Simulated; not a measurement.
# Ti3NO2: the cost of one run

Method: DFT PBE, scalar-relativistic, plane waves, PAW.

## 1. The system as given

It takes space group P-6m2 (No. 187, hexagonal). Conventional cell: a = 2.949 Å, b = 2.949 Å, c = 9.452 Å, α = 90.00°, β = 90.00°, γ = 120.00°. Around Ti (site symmetry -6m2) lie 6 O at 2.32 Å. Ti (site symmetry 3m) has 3 O at 2.32 Å and 3 N at 2.32 Å in its first shell of neighbours. N (site symmetry -6m2) is surrounded by 6 Ti at 2.32 Å. O (site symmetry 3m) has 6 Ti at 2.32 Å in its first shell of neighbours.

Structure file:

```
Ti N O
1.0
     2.94944    0.00000    0.00000
    -1.47472    2.55429    0.00000
     0.00000    0.00000    9.45172
Ti N O
3 1 2
Direct
  0.66667 0.33333 0.00000
  0.66667 0.33333 0.33333
  0.66667 0.33333 0.66667
  0.00000 0.00000 0.50000
  0.00000 0.00000 0.16667
  0.00000 0.00000 0.83333
```

The start is an ordering of an alloy on its end members' structure types: elements ordered on the sites of the TiO type, N/O on O (P-6m2, No. 187).

## 2. A first look at the guess

Contents of input.yaml:

```yaml
crystal:
  lattice:
    - [2.94943554, 0.0, 0.0]
    - [-1.47471777, 2.55428611, 0.0]
    - [0.0, 0.0, 9.45172379]
  atoms:
    - { symbol: Ti, position: [0.66666667, 0.33333333, 0.0], spin: 1.0 }
    - { symbol: Ti, position: [0.66666667, 0.33333333, 0.33333333], spin: 1.0 }
    - { symbol: Ti, position: [0.66666667, 0.33333333, 0.66666667], spin: 1.0 }
    - { symbol: "N", position: [0.0, 0.0, 0.5] }
    - { symbol: O, position: [0.0, 0.0, 0.16666667] }
    - { symbol: O, position: [0.0, 0.0, 0.83333333] }
basis:
  ecutwfc: 420
kpoints:
  mp_grid: { grid: [6, 6, 2] }
hamiltonian:
  xc: pbe
scf:
  occupations: { method: gaussian, width: 0.1 }
  lower_state_search: "off"
output:
  forces: true
  stress: true
  eigenvalues: true
  populations: true
magnetization:
  spin_polarized: true
```

Launch:

```console
> dft run input.yaml --threads 1 --pin off --max-ram 2560MiB --backend cpu --events-out ev --progress --plain --runs-dir out
```

What time and memory should one allow on 1 thread of Intel Xeon at 2.50GHz (Skylake/Cascade Lake), shared host?

About 20 s, with a peak of 0.36 GiB.
